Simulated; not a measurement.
Theory: DFT PBE, scalar-relativistic, plane waves, PAW. All cells share a 420 eV cutoff and Γ-centred k meshes spaced at most about 0.3 Å⁻¹ (2π included). No spin polarisation.

These are static total energies at zero pressure.

Compare these two cells of ZnCd2Te3, each relaxed at this level.

A. Space group Cc (No. 9), monoclinic, a = 7.918 Å, b = 13.743 Å, c = 7.903 Å, β = 109.3°. Zn is surrounded by 4 Te at 2.68–2.70 Å; Cd on its first site is surrounded by 4 Te at 2.86–2.87 Å; Cd on its second site is surrounded by 4 Te at 2.85–2.87 Å; Te on its first site is surrounded by 1 Zn at 2.68 Å and 3 Cd at 2.86 Å; around Te on its second site lie 2 Zn at 2.69–2.70 Å and 2 Cd at 2.87 Å; 1 more site not described.

B. Space group P3m1 (No. 156), trigonal, a = 4.572 Å, c = 11.256 Å. Zn is surrounded by 4 Te at 2.68–2.76 Å; Cd on its first site has 4 Te at 2.84–2.86 Å; around Cd on its second site lie 4 Te at 2.83–2.85 Å; Te on its first site is surrounded by 4 Cd at 2.84–2.85 Å; Te on its second site has 3 Zn at 2.76 Å and 1 Cd at 2.86 Å; 1 more site not described.

**Question.** Which is lower in energy, and by how much?

**Answer.** A is lower, by 11 meV/atom. A has Zn and Cd ordered on zinc blende sites, space group Cc (No. 9), 33.8 Å³/atom and a gap of 0.70 eV on its mesh; B has Zn and Cd ordered on zinc blende sites, space group P3m1 (No. 156), 34.0 Å³/atom and a gap of 0.58 eV. Both come from invented guesses.

Spin–orbit coupling, which can matter for Te, is left out. Kohn–Sham gaps at this level usually fall short of measured ones. The missing spin–orbit coupling can work the other way here. Cells relaxed within their symmetry can be saddle points.
